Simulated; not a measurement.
# ZrAs2: from a trial structure to a relaxed crystal

These are results of an electronic-structure code, DFT PBE, scalar-relativistic, plane waves, PAW, not measurements. Cutoff 420 eV, Γ-centred k mesh, Gaussian smearing, no spin polarisation in the final step.

ZrAs2 was placed on the cubic Laves (C15) structure type (Fd-3m, No. 227), with Zr in place of Mg, As in place of Cu, at a guessed volume.

```
CELL_PARAMETERS angstrom
0.00000 3.84677 3.84677
3.84677 0.00000 3.84677
3.84677 3.84677 0.00000
ATOMIC_POSITIONS crystal
Zr 0.00000 0.00000 0.00000
Zr 0.25000 0.25000 0.25000
As 0.62500 0.62500 0.62500
As 0.12500 0.62500 0.62500
As 0.62500 0.62500 0.12500
As 0.62500 0.12500 0.62500
```

Steps on the 8×8×8 mesh (6 atoms). 4 of 5 steps are shown, and the free energy counts from the last. Trial steps that were taken back and renewals of the plane-wave basis can be among the rows.

```
step  ΔF (meV/atom) V (Å³/atom) P (GPa)
   1            9.3        18.97     4.03
   2            4.4        20.28    -2.41
   3            0.1        19.77    -0.16
   5            0.0        19.74     0.00
```

A final relaxation ran on a 8×8×8 mesh. The relaxed crystal, Fd-3m (No. 227):

```
Zr As
1.0
     0.00000    3.89764    3.89764
     3.89764    0.00000    3.89764
     3.89764    3.89764    0.00000
Zr As
2 4
Direct
  0.50000 0.50000 0.50000
  0.75000 0.75000 0.75000
  0.12500 0.12500 0.12500
  0.62500 0.12500 0.12500
  0.12500 0.12500 0.62500
  0.12500 0.62500 0.12500
```

```json
{
 "Volume per atom": "19.74 Å³",
 "Density": "6.76 g/cm³",
 "Energy over the elements": "0.03 eV/atom",
 "Gap on the 8×8×8 mesh": "0 eV (a metal)"
}
```

The zero of energy is the elements' standard structures at the same level; no fitted shifts are applied.

The final run used a 8×8×8 mesh on its 6-atom cell and 0.10 eV smearing. The k mesh leaves about 4 meV/atom of noise in metals.

Symmetry constrained the relaxation, so the result can be a saddle point.

Cost: 2 runs of about 0.69 core-minutes in all, on AMD EPYC 7R43 (Zen 3) (shared hosts).